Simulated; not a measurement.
How far is PAW off for GeSe?

```
Ge Se
1.0
     4.79028    0.00000    0.00000
    -2.39514    4.14851    0.00000
     0.00000    0.00000    5.86590
Ge Se
2 2
Direct
  0.33333 0.66667 0.96602
  0.66667 0.33333 0.46602
  0.33333 0.66667 0.40998
  0.66667 0.33333 0.90998
```

Atom numbers follow the list: Ge1, Ge2, Se3, Se4.

The structure comes from a relaxation in the same program, started in the wurtzite type, and has space group P6_3mc. Whether it is a known phase or the ground state wasn't checked.

Levels of theory: DFT, PBE, PAW with the program's default frozen-core files, scalar-relativistic; DFT, PBE, all-electron LAPW, scalar-relativistic.

For PAW: a Γ-centred 11×11×6 k mesh, Fermi–Dirac smearing of 0.05 eV, cutoff 420 eV, no spin polarisation. LAPW targets a basis error of 0.5 meV/atom. The runs share mesh, smearing and spin set-up. Plane-wave (PAW) pressures include the program's estimate of the Pulay term.

Stress and pressure are positive in compression.

Levels count from the top of the valence band.

PAW results:

| quantity | PAW |
| --- | --- |
| pressure (GPa) | -0.02 |
| band gap (eV) | 0.914 |
| highest filled level at K (eV) | -0.275 |
| lowest empty level at K (eV) | 2.249 |
| highest filled level at H (eV) | -0.016 |
| lowest empty level at H (eV) | 1.276 |
| highest filled level at Γ (eV) | -2.111 |
| lowest empty level at Γ (eV) | 0.971 |

Question: What does all-electron LAPW give for the same quantities?

Answer: 
| quantity | LAPW |
| --- | --- |
| pressure (GPa) | -0.01 |
| band gap (eV) | 0.914 |
| highest filled level at K (eV) | -0.276 |
| lowest empty level at K (eV) | 2.249 |
| highest filled level at H (eV) | -0.015 |
| lowest empty level at H (eV) | 1.275 |
| highest filled level at Γ (eV) | -2.111 |
| lowest empty level at Γ (eV) | 0.971 |

Timing: of two timed runs behind this (inputs of 4 atoms), the shorter took 66 s of wall time and the longer 3.4 min, on one thread (processor not recorded). The program was a development build.
